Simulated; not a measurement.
Theory: DFT PBE, scalar-relativistic, plane waves, PAW. Settings: cutoff 420 eV, Γ-centred meshes spaced at most about 0.3 Å⁻¹, and about 0.25 Å⁻¹ or finer for metals (2π included), Gaussian smearing. Spin is collinear in cells that carry moments; the others ran without spin or lost their moments.

These are static total energies at zero pressure.

Task: Order these relaxed structures of Sc5Mo by energy, lowest first, with the energy over the lowest of them.
A.
(no moments)
```
Sc Mo
1.0
     5.55840    0.00000    0.00000
    -2.77920    4.81372    0.00000
     0.00000    0.00000    4.94672
Sc Mo
5 1
Direct
  0.00000 0.68682 0.00000
  0.68682 0.00000 0.00000
  0.31318 0.31318 0.00000
  0.66667 0.33333 0.50000
  0.33333 0.66667 0.50000
  0.00000 0.00000 0.50000
```

B.
(no moments)
```
Sc Mo
1.0
     3.34914    0.00000    0.00000
     0.00000    3.34914    0.00000
     0.00000    0.00000   12.17213
Sc Mo
5 1
Cartesian
  1.6746 1.6746 3.9077
  1.6746 1.6746 8.2645
  0.0000 0.0000 1.5597
  0.0000 0.0000 10.6124
  0.0000 0.0000 6.0861
  1.6746 1.6746 0.0000
```

C.
(parallel moments up to 0.4 μB)
```
Sc Mo
1.0
     0.00000    4.06639    4.06639
     4.06639    0.00000    4.06639
     4.06639    4.06639    0.00000
Sc Mo
5 1
Cartesian
  5.0980 5.0980 5.0980
  5.0980 3.0348 3.0348
  3.0348 5.0980 3.0348
  3.0348 3.0348 5.0980
  2.0332 2.0332 2.0332
  0.0000 0.0000 0.0000
```

Result: A (0 meV/atom), B (21 meV/atom), C (464 meV/atom). Forms: A P-62m; B P4/mmm; C F-43m. Counting all near atoms (those within 1.25 times the shortest distance at each site; a plus sign parts nearer from farther groups; a slash parts the counts of unlike sites): A has Sc 12, Mo 12; B has Sc 12/12+1/4+9, Mo 8+4; C has Sc 6+6/16, Mo 16. All come from invented guesses. The lowest form computed isn't among them: it has space group P4/nmm (No. 129), 22.9 Å³/atom and lies 56 meV/atom below the best shown. Even the lowest of the cells shown lies +0.09 eV/atom against the elements.

For metals, differences of a few meV/atom aren't resolved. Another magnetic order may lie lower. Cells relaxed within their symmetry can be saddle points. Some types were kept out of the candidates beforehand, so the set may lack a known form.
